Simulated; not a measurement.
The calculation used DFT PBE, scalar-relativistic, plane waves, PAW. Settings: cutoff 420 eV, Γ-centred meshes spaced at most about 0.3 Å⁻¹, and about 0.25 Å⁻¹ or finer for metals (2π included), Gaussian smearing. No spin polarisation.

These are static total energies at zero pressure.

Two forms of TaGe4Pt were relaxed alike.

A. Space group I422 (No. 97), tetragonal, a = 6.073 Å, c = 5.808 Å. Ta has 8 Ge at 2.72 Å and 2 Pt at 2.90 Å; Ge has 1 Ge at 2.62 Å, 2 Pt at 2.72 Å, 2 Ta at 2.72 Å and 10 Ge at 3.26–3.44 Å; Pt is surrounded by 8 Ge at 2.72 Å and 2 Ta at 2.90 Å.

B. Space group P4/mmm (No. 123), tetragonal, a = 3.893 Å, c = 7.362 Å. Ta is surrounded by 8 Ge at 2.74 Å; around Ge lie 2 Pt at 2.62 Å, 2 Ta at 2.74 Å and 4 Ge at 2.75 Å; Pt has 8 Ge at 2.62 Å.

Task: Which would you expect to be lower, and how large is the difference?

Result: A is lower, by 19 meV/atom. A has space group I422 (No. 97), 17.8 Å³/atom and no gap on its mesh; B has space group P4/mmm (No. 123), 18.6 Å³/atom and no gap. A holds Ge–Ge pairs (shortest 2.62 Å); in B the shortest Ge–Ge distance is 2.75 Å, near bonding range too. The denser one is the lower, and pressure would at first widen the difference. Both come from invented guesses. The lowest form computed isn't among them: it has space group Cm (No. 8), 17.7 Å³/atom and lies 37 meV/atom below the best shown.

For metals, differences of a few meV/atom aren't resolved. Spin–orbit coupling, which can matter for Pt and Ta, is left out. Cells relaxed within their symmetry can be saddle points. Some types were kept out of the candidates beforehand, so the set may lack a known form.
